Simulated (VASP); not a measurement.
# ErS (Fm-3m) in VASP: further runs

Runs on ErS. Level: PBE+U. Tasks: single point.

All numbers are computed with VASP 6.6.1; they aren't measurements. Logs are shortened: lines on timing, memory, paths and dates and some standing lists are left out, and cuts for length are marked.

## 1. The structure

The structure is cubic, space group Fm-3m (No. 225). The conventional cell has a = 5.442 Å, b = 5.442 Å, c = 5.442 Å, α = 90.00°, β = 90.00°, γ = 90.00°. Er (site symmetry m-3m) is surrounded by 6 S at 2.72 Å. S (site symmetry m-3m) is surrounded by 6 Er at 2.72 Å.

The cell comes from a database or a generator and needn't be the stable form of this composition.

## 2. Single point, PBE+U, collinear spin, typed start

The input, INCAR:

```
SYSTEM = ErS
PREC     = Accurate       ! precision mode
ENCUT    = 520            ! plane-wave cutoff, eV
EDIFF    = 1E-6           ! SCF threshold, eV
ISMEAR   = 0              ! smearing method
SIGMA    = 0.05           ! smearing width, eV
LREAL    = .FALSE.        ! projectors in reciprocal space
LASPH    = .TRUE.         ! aspherical terms in the spheres
NELM     = 150            ! most SCF steps
ALGO     = Normal         ! electronic algorithm
ISIF     = 2              ! what is computed and relaxed
LWAVE    = .FALSE.        ! write WAVECAR
LCHARG   = .TRUE.         ! write CHGCAR
ISPIN    = 2              ! spin polarisation
MAGMOM   = 3 0            ! initial moments
LORBIT   = 11             ! projections on sites
LMAXMIX  = 6              ! l up to which the mixer works
LDAU     = .TRUE.         ! DFT+U
LDAUTYPE = 1            
LDAUL    = 3 -1           ! shell
LDAUU    = 4 0            ! U, eV
LDAUJ    = 0.5 0        
LDAUPRINT= 1            
GGA      = PE             ! functional
LELF     = .TRUE.         ! ELF
LVHAR    = .TRUE.       
NBANDS   = 25             ! bands
```

The input, KPOINTS:

```
regular mesh
0
G
  6 6 6
  0 0 0
```

The input, POSCAR:

```
ErS
1.0
    0.0000000000      2.7210021900      2.7210021900
    2.7210021900      0.0000000000      2.7210021900
    2.7210021900      2.7210021900      0.0000000000
Er S
1 1
Direct
    0.5000000000      0.5000000000      0.5000000000
    0.0000000000      0.0000000000      0.0000000000
```

Potentials or basis: VASP PAW PBE potentials, release 64 (Er, S).

On the command line:

```sh
> cat potpaw_PBE.64/Er/POTCAR potpaw_PBE.64/S/POTCAR > POTCAR
> mpirun -np 1 vasp_std > vasp.out
```

OUTCAR:

```text
SYSTEM = ErS
   PREC = Accurate
   ENCUT = 520
   EDIFF = 1E-6
   ISMEAR = 0
   LREAL = .FALSE.
   LASPH = .TRUE.
   NELM = 150
   ISIF = 2
   ISPIN = 2
   LORBIT = 11
   GGA = PE

 ion  position               nearest neighbor table
   1  0.500  0.500  0.500-   2 2.72   2 2.72   2 2.72   2 2.72   2 2.72   2 2.72
   2  0.000  0.000  0.000-   1 2.72   1 2.72   1 2.72   1 2.72   1 2.72   1 2.72

  LATTYP: Found a face centered cubic cell.
 ALAT       =     5.4420043800

  Lattice vectors:

 A1 = (   0.0000000000,   2.7210021900,   2.7210021900)
 A2 = (   2.7210021900,   0.0000000000,   2.7210021900)
 A3 = (   2.7210021900,   2.7210021900,   0.0000000000)

Analysis of symmetry for initial positions (statically):
=====================================================================
 Subroutine PRICEL returns:
 Original cell was already a primitive cell.

 Routine SETGRP: Setting up the symmetry group for a
 face centered cubic supercell.

 Subroutine GETGRP returns: Found 48 space group operations
 (whereof 48 operations were pure point group operations)
 out of a pool of 48 trial point group operations.

The static configuration has the point symmetry O_h .

Analysis of symmetry for dynamics (positions and initial velocities):
=====================================================================
 Subroutine PRICEL returns:
 Original cell was already a primitive cell.

 Routine SETGRP: Setting up the symmetry group for a
 face centered cubic supercell.

 Subroutine GETGRP returns: Found 48 space group operations
 (whereof 48 operations were pure point group operations)
 out of a pool of 48 trial point group operations.

The dynamic configuration has the point symmetry O_h .

Analysis of structural, dynamic, and magnetic symmetry:
=====================================================================
 Subroutine PRICEL returns:
 Original cell was already a primitive cell.

 Routine SETGRP: Setting up the symmetry group for a
[... 176 lines left out ...]
  o =  0.9906  v =  0.0003 -0.0000  0.0002 -1.0000  0.0021 -0.0000 -0.0027  0.0000  0.0000  0.0000  0.0000  0.0000  0.0000  0.0000      0.0000  0.0000  0.0000  0.0000  0.0000  0.0000  0.0000  0.0000  0.0000  0.0000  0.0000  0.0000  0.0000  0.0000
  o =  0.9906  v =  0.7905  0.0000  0.6124  0.0004  0.0044  0.0000 -0.0056  0.0000  0.0000  0.0000  0.0000  0.0000  0.0000  0.0000      0.0000  0.0000  0.0000  0.0000  0.0000  0.0000  0.0000  0.0000  0.0000  0.0000  0.0000  0.0000  0.0000  0.0000
  o =  0.9906  v =  0.0056  0.0000  0.0044 -0.0034 -0.6124  0.0000  0.7905  0.0000  0.0000  0.0000  0.0000  0.0000  0.0000  0.0000      0.0000  0.0000  0.0000  0.0000  0.0000  0.0000  0.0000  0.0000  0.0000  0.0000  0.0000  0.0000  0.0000  0.0000
  o =  0.9910  v =  0.0000 -1.0000  0.0000  0.0000 -0.0000 -0.0000  0.0000  0.0000  0.0000  0.0000  0.0000  0.0000  0.0000  0.0000      0.0000  0.0000  0.0000  0.0000  0.0000  0.0000  0.0000  0.0000  0.0000  0.0000  0.0000  0.0000  0.0000  0.0000

 number of electron      28.0000010 magnetization       2.3452281

 Free energy of the ion-electron system (eV)
  ---------------------------------------------------
  ext. energy  EPLUGINS =         0.00000000
  ---------------------------------------------------
  free energy    TOTEN  =       -12.12311706 eV

  energy without entropy =      -12.10619788  energy(sigma->0) =      -12.11465747

 E-fermi :   5.9231     XC(G=0): -11.0097

 val. band max:        5.9196900035   @ k =   0.5000   0.0000   0.0000
 cond. band min:       5.9304969005   @ k =  -0.3333   0.1667   0.0000
 fundamental gap:      0.0108068971
 Fermi energy:         5.9230749187

 spin component 1

 k-point     1 :       0.0000    0.0000    0.0000
  band No.  band energies     occupation
      1     -43.7340      1.00000
      2     -17.7765      1.00000
      3     -17.7765      1.00000
      4     -17.7765      1.00000
      5      -9.0083      1.00000
      6       0.8332      1.00000
[... 437 lines left out ...]
     24      17.3100      0.00000
     25      17.7112      0.00000
 Fermi energy:         5.9230749187

 spin component 2

 k-point     1 :       0.0000    0.0000    0.0000
  band No.  band energies     occupation
      1     -42.6603      1.00000
      2     -17.0451      1.00000
      3     -17.0450      1.00000
      4     -17.0450      1.00000
      5      -9.0226      1.00000
      6       2.6686      1.00000
[... 437 lines left out ...]
     24      17.3899      0.00000
     25      17.8096      0.00000

------------------------ aborting loop because EDIFF is reached ----------------------------------------

  FORCE on cell =-STRESS in cart. coord.  units (eV):
  Direction    XX          YY          ZZ          XY          YZ          ZX
  --------------------------------------------------------------------------------------
  -------------------------------------------------------------------------------------
  Total        1.4875443      1.4875443      1.4875443      0.0000000      0.0000000     -0.0000000
  in kB       59.1512354     59.1512354     59.1512354      0.0000000      0.0000000     -0.0000000
  external PRESSURE =      59.1512354 kB  Pullay stress =       0.0000000 kB

 VOLUME and BASIS-vectors are now :
 -----------------------------------------------------------------------------
  energy-cutoff  :      520.00
  volume of cell :       40.29
      direct lattice vectors                 reciprocal lattice vectors
     0.000000000  2.721002190  2.721002190    -0.183755824  0.183755824  0.183755824
     2.721002190  0.000000000  2.721002190     0.183755824 -0.183755824  0.183755824
     2.721002190  2.721002190  0.000000000     0.183755824  0.183755824 -0.183755824

 POSITION                                       TOTAL-FORCE (eV/Angst)
 -----------------------------------------------------------------------------------
      2.72100      2.72100      2.72100         0.000000      0.000000      0.000000
      0.00000      0.00000      0.00000        -0.000000     -0.000000     -0.000000
 -----------------------------------------------------------------------------------
    total drift:                                0.000000     -0.000000      0.000000

  FREE ENERGIE OF THE ION-ELECTRON SYSTEM (eV)
  ---------------------------------------------------
  free  energy   TOTEN  =       -12.1231170633 eV

  energy  without entropy=      -12.1061978847  energy(sigma->0) =      -12.11465747

 total charge

# of ion       s       p       d       f       tot
--------------------------------------------------
    1        2.057   5.810   0.475  11.374  19.715
    2        1.315   2.493   0.000   0.000   3.808
--------------------------------------------------
tot          3.372   8.304   0.475  11.374  23.523

 magnetization (x)

# of ion       s       p       d       f       tot
--------------------------------------------------
    1       -0.000  -0.023  -0.016   2.474   2.434
    2        0.000   0.004   0.000   0.000   0.004
--------------------------------------------------
tot          0.000  -0.019  -0.016   2.474   2.438
```

OSZICAR:

```text
N       E                     dE             d eps       ncg     rms          rms(c)
DAV:   1     0.164450060703E+03    0.16445E+03   -0.98733E+03  2641   0.638E+03
DAV:   2     0.174079926320E+02   -0.14704E+03   -0.13421E+03  2191   0.616E+02
DAV:   3    -0.594206685409E+01   -0.23350E+02   -0.22659E+02  2446   0.125E+02
DAV:   4    -0.954730123983E+01   -0.36052E+01   -0.35660E+01  2996   0.368E+01
DAV:   5    -0.988662392294E+01   -0.33932E+00   -0.33836E+00  2412   0.142E+01    0.297E+01
DAV:   6    -0.105940775580E+02   -0.70745E+00   -0.52796E+00  3066   0.345E+01    0.200E+01
DAV:   7    -0.110398799737E+02   -0.44580E+00   -0.56054E+00  2480   0.124E+02    0.198E+01
DAV:   8    -0.115631343394E+02   -0.52325E+00   -0.33928E-01  3040   0.993E+00    0.922E+00
DAV:   9    -0.121552314993E+02   -0.59210E+00   -0.40127E-01  2556   0.220E+01    0.544E+00
DAV:  10    -0.121191025314E+02    0.36129E-01   -0.32487E-01  2272   0.274E+01    0.175E+00
DAV:  11    -0.121195626424E+02   -0.46011E-03   -0.29493E-02  3036   0.649E+00    0.118E+00
DAV:  12    -0.121206452587E+02   -0.10826E-02   -0.98391E-03  3061   0.216E+00    0.476E-01
DAV:  13    -0.121230393973E+02   -0.23941E-02   -0.12388E-03  3010   0.159E+00    0.197E-01
DAV:  14    -0.121231028309E+02   -0.63434E-04   -0.36865E-04  3054   0.300E-01    0.996E-02
DAV:  15    -0.121231097683E+02   -0.69374E-05   -0.56266E-05  2987   0.104E-01    0.607E-02
DAV:  16    -0.121231157305E+02   -0.59622E-05   -0.16079E-05  2376   0.425E-02    0.238E-02
DAV:  17    -0.121231169740E+02   -0.12435E-05   -0.53495E-07  1377   0.255E-02    0.144E-02
DAV:  18    -0.121231170633E+02   -0.89223E-07   -0.56115E-07  1352   0.133E-02
   1 F= -.12123117E+02 E0= -.12114657E+02  d E =-.169192E-01  mag=     2.3453
```

It took 30 s on 1 thread of Intel Xeon 6975P-C (Granite Rapids), shared host; peak memory 0.2 GiB.

Results:

| Property | Result |
| --- | --- |
| Free energy | -12.1231 eV |
| Pressure | 5.9 GPa |
| Band gap on the k mesh | none (metal or under the smearing width) |
| Net moment | 2.35 μB per cell |
| Site moments | Er +2.43; S +0.00 μB |
| Valence electrons inside the program's atomic spheres | Er 19.71; S 3.81 |

Levels at points of the mesh, in eV from the Fermi level:
Spin up:
```csv
k point,band 11,band 12,band 13,band 14,band 15,band 16,band 17,band 18,band 19,band 20
"(0.00, 0.00, 0.00)",-3.61,-3.61,-2.47,-2.47,-2.47,0.78,0.78,0.78,1.72,1.79
"(0.50, 0.00, 0.00)",-4.28,-4.27,-3.69,-3.69,-3.61,2.86,3.94,4.30,4.30,6.80
"(0.50, 0.50, 0.00)",-3.90,-3.90,-3.68,-3.03,-3.03,-1.59,3.23,3.30,5.59,5.59
```
Spin down:
| k point | band 11 | band 12 | band 13 | band 14 | band 15 | band 16 |
| --- | --- | --- | --- | --- | --- | --- |
| (0.00, 0.00, 0.00) | -2.87 | 0.42 | 0.42 | 0.42 | 0.82 | 0.82 |
| (0.50, 0.00, 0.00) | -2.86 | -0.15 | 0.00 | 0.00 | 2.09 | 3.19 |
| (0.50, 0.50, 0.00) | -2.65 | -1.65 | -0.03 | 0.14 | 0.14 | 2.33 |

Eigenvalues of the final occupation matrices:
```csv
site,spin,trace,eigenvalues
site 1 f,1,6.93,0.99 0.99 0.99 0.99 0.99 0.99 0.99
site 1 f,2,4.45,0.00 0.50 0.50 0.50 0.99 0.99 0.99
```

Caveat: the magnetic or orbital state may not be the lowest; spin-orbit coupling is left out, which moves the levels of the heavy elements. The state reached can hang on the start; a lower one may exist.

## 3. Single point, PBE+U, collinear spin, twin_end start

The input, INCAR:

```
SYSTEM = ErS
  PREC = Accurate
  ENCUT = 520
  EDIFF = 1E-6
  ISMEAR = 0
  SIGMA = 0.05
  LREAL = .False.
  LASPH = .True.
  NELM = 150
  ALGO = Normal
  ISIF = 2
  LWAVE = .False.
  LCHARG = .True.
  ISPIN = 2
  MAGMOM = 2.92 -0.01
  LORBIT = 11
  LMAXMIX = 6
  LDAU = .True.
  LDAUTYPE = 1
  LDAUL = 3 -1
  LDAUU = 4 0
  LDAUJ = 0.5 0
  LDAUPRINT = 1
  GGA = PE
  LELF = .True.
  LVHAR = .True.
  NBANDS = 25
```

The input, KPOINTS:

```
Automatic mesh
0
Gamma
  6 6 6
  0 0 0
```

POSCAR is that of step 2.

Potentials or basis: VASP PAW PBE potentials, release 64 (Er, S).

On the command line:

```sh
> cat potpaw_PBE.64/Er/POTCAR potpaw_PBE.64/S/POTCAR > POTCAR
> mpirun -np 1 vasp_std > vasp.out
```

Wall time 30 s (1 thread of Intel Xeon 6975P-C (Granite Rapids), shared host); peak memory 0.2 GiB.

It converged, with:

```
Free energy                                           : -12.1231 eV
Pressure                                              : 5.9 GPa
Band gap on the k mesh                                : none (metal or under the smearing width)
Net moment                                            : 2.35 μB per cell
Site moments                                          : Er +2.43; S +0.00 μB
Valence electrons inside the program's atomic spheres : Er 19.71; S 3.81
```

Levels at points of the mesh, in eV from the Fermi level:
Spin up:
```csv
k point,band 13,band 14,band 15,band 16,band 17,band 18
"(0.00, 0.00, 0.00)",-2.47,-2.47,-2.47,0.78,0.78,0.78
"(0.50, 0.00, 0.00)",-3.69,-3.69,-3.61,2.86,3.94,4.30
"(0.50, 0.50, 0.00)",-3.68,-3.03,-3.03,-1.59,3.23,3.30
```
Spin down:
```tsv
k point	band 11	band 12	band 13	band 14	band 15	band 16
(0.00, 0.00, 0.00)	-2.87	0.42	0.42	0.42	0.82	0.82
(0.50, 0.00, 0.00)	-2.86	-0.15	0.00	0.00	2.09	3.19
(0.50, 0.50, 0.00)	-2.65	-1.65	-0.03	0.14	0.14	2.33
```

Eigenvalues of the final occupation matrices:
| site | spin | trace | eigenvalues |
| --- | --- | --- | --- |
| site 1 f | 1 | 6.93 | 0.99 0.99 0.99 0.99 0.99 0.99 0.99 |
| site 1 f | 2 | 4.45 | 0.00 0.50 0.50 0.50 0.99 0.99 0.99 |

Caveat: the magnetic or orbital state may not be the lowest; spin-orbit coupling is left out, which moves the levels of the heavy elements. The state reached can hang on the start; a lower one may exist.
